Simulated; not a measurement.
Two free-standing sheets computed with an electronic-structure code: TiGe2N4 (MoSi2N4-type monolayer, relaxed with r2SCAN, a = 3.047 Å); ZnF2 (1T monolayer, relaxed with r2SCAN, a = 3.117 Å). These are one-electron levels of isolated sheets against the vacuum level; interface dipoles and quasiparticle corrections are left out. Computed values alone, no measurements; non-magnetic cells, some hypothetical.

| level | TiGe2N4 valence top (eV) | TiGe2N4 conduction bottom (eV) | ZnF2 valence top (eV) | ZnF2 conduction bottom (eV) |
| --- | --- | --- | --- | --- |
| PBE | -6.05 | -5.24 | -8.87 | -4.21 |
| r2SCAN | -6.37 | -5.26 | -9.32 | -3.91 |
| HSE06 | -6.88 | -5.03 | -10.71 | -3.54 |
| PBE0 | -7.25 | -4.69 | -11.12 | -3.19 |

(1) Work out the band offsets of the pair with HSE06.

(2) Which type of alignment is that, and where do carriers collect?

(3) What is the lattice mismatch?

(4) Do the edges of ZnF2 straddle the water redox levels at pH 0, −4.44 and −5.67 eV?

Results:

(1) Valence offset: -6.88 − (-10.71) = 3.83 eV, with TiGe2N4 on top. Conduction offset: |-5.03 − (-3.54)| = 1.49 eV, with TiGe2N4 lower.

(2) Type I: both edges of TiGe2N4 lie inside the gap of ZnF2, so electrons and holes collect in TiGe2N4. All levels in the table give this type.

(3) (3.117 − 3.047)/3.047 = +2.3 %, so a stack forms a moiré pattern or strains both layers.

(4) The conduction bottom, -3.54 eV, lies 0.90 eV above H⁺/H₂, and the valence top, -10.71 eV, 5.04 eV below O₂/H₂O: yes, before overpotentials and solvation.

The runs are scalar-relativistic, without spin-orbit coupling.

The meshes of the hybrids are coarse, so their gaps aren't converged to the digits shown.

Time and hardware: 12 timed runs behind this (inputs of 3 to 7 atoms) needed 3.4 s to 1.7 min of wall time each (median 17 s), on 2 to 4 threads of AMD EPYC 7R13 (Zen 3) or Arm Neoverse V2, plus one NVIDIA H100 GPU for 4 of the runs. The hosts were shared with other jobs. The program was a development build.
